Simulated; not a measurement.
# Structure search for In₂TeBr₄

Method: DFT PBE, scalar-relativistic, plane waves, PAW. All cells share a 420 eV cutoff and Γ-centred k meshes spaced at most about 0.3 Å⁻¹ (about 0.25 or finer for metals, 2π included). No spin polarisation.

Energies over the elements count from the elements' standard structures at the same level, with no fitted energy shifts. The references include crystalline Br.

Temperature and zero-point effects are left out. The comparison covers the computed candidates alone. Weakly bound directions are ill-defined at this level, which has no dispersion term (Pm at 37.4 Å³/atom), and this can change margins and order among such cells. Spin–orbit coupling, which can matter for Te, is left out. Kohn–Sham gaps at this level usually fall short of measured ones. The missing spin–orbit coupling can work the other way here. The zero gap of Pm at 37.4 Å³/atom may come from the functional, which often closes small gaps. The reference forms of Br and Te are held partly by dispersion forces, which this level lacks.

Invented guesses were relaxed alike, and ends that match in structure were merged. ΔE counts from the first row. Coordination counts Br atoms around In and Te (those within 1.25 times the shortest such distance or 1.15 times the sum of covalent radii; a plus sign parts nearer from farther groups; the shortest distance is added where it is long for a bond; a slash parts the counts of unlike sites).

```csv
#,reached from,type and space group,atoms,Å³/atom,coordination,ΔE (meV/atom),gap on mesh (eV)
1,MnGa2S4 type (Pm),Pm (No. 6),7,39.4,"In 2/6 from 3.1 Å, Te 2",0,1.64
2,MgMn2S4 type (Pm),Pm (No. 6),7,37.4,"In 1+2 from 3.1 Å/6, Te 2",75,0.00
3,YTi2Ga4 type (I4/mmm),I4/mmm (No. 139),7,37.7,"In 8 from 3.5 Å, Te 4",101,1.28
4,Tl2PdCl4 type (P4/mmm),P4/mmm (No. 123),7,38.2,"In 8 from 3.5 Å, Te 4",107,0.83
5,random cell,Fmmm (No. 69),7,37.7,"In 8 from 3.4 Å, Te 4",130,0.46
```

The lowest: Space group Pm (No. 6), monoclinic, a = 6.907 Å, b = 4.539 Å, c = 8.808 Å, β = 90.8°. In on its first site has 2 Br at 3.09 Å, 1 Br at 3.32 Å and 3 Br at 3.53–3.62 Å; In on its second site has 2 Br at 2.55 Å and 2 Te at 2.92 Å; around Te lie 2 Br at 2.68–2.84 Å and 2 In at 2.92 Å; Br on its first site is surrounded by 1 Te at 2.84 Å and 2 In at 3.09 Å; Br on its second site is surrounded by 1 Te at 2.68 Å and 2 In at 3.53 Å; 2 more sites not described. Its energy over the elements is −0.596 eV/atom. It lies below the elements, which doesn't yet make it stable against other compounds or structures. An observed structure of this formula, if there is one, may be missing.

```cif
data_structure
_symmetry_space_group_name_H-M 'Pm'
_symmetry_Int_Tables_number 6
_cell_length_a 6.9070
_cell_length_b 4.5387
_cell_length_c 8.8083
_cell_angle_alpha 90.000
_cell_angle_beta 90.815
_cell_angle_gamma 90.000
_cell_volume 276.10
loop_
_atom_site_label
_atom_site_type_symbol
_atom_site_symmetry_multiplicity
_atom_site_Wyckoff_symbol
_atom_site_fract_x
_atom_site_fract_y
_atom_site_fract_z
_atom_site_occupancy
In1 In 1 b 0.26647 0.50000 0.17571 1
In2 In 1 b 0.74376 0.50000 0.71449 1
Te1 Te 1 a 0.49090 0.00000 0.64508 1
Br1 Br 1 a 0.36345 0.00000 0.95062 1
Br2 Br 1 a 0.59088 0.00000 0.35180 1
Br3 Br 1 b 0.03664 0.50000 0.54224 1
Br4 Br 1 b 0.84190 0.50000 0.99506 1
```

The second: Space group Pm (No. 6), monoclinic, a = 6.951 Å, b = 4.129 Å, c = 9.130 Å, β = 93.2°. In on its first site has 6 Br at 2.73–2.84 Å; In on its second site has 1 Br at 3.13 Å, 2 Te at 3.15 Å and 2 Br at 3.60 Å; Te has 2 Br at 2.74–2.86 Å and 2 In at 3.15 Å; Br on its first site has 1 In at 2.73 Å, 1 Te at 2.86 Å and 2 In at 3.60 Å; 3 more sites not described. The shortest distance is 2.55 Å (In–Br) in the first and 2.73 Å (In–Br) in the second. Cells relaxed within their symmetry can be saddle points.

```xyz
7
Lattice="6.9509 0.0000 0.0000 0.0000 4.1288 0.0000 -0.5166 0.0000 9.1152" Properties=species:S:1:pos:R:3 pbc="T T T"
In    3.6533    2.0644    4.3085
In    5.7975    0.0000    8.5378
Te    3.4435    2.0644    8.9010
Br    5.4269    2.0644    2.2354
Br    2.0687    2.0644    6.5304
Br    2.1852    0.0000    3.1997
Br    5.2288    0.0000    5.4609
```

Some types were kept out of the candidates beforehand, so the set may lack a known form.
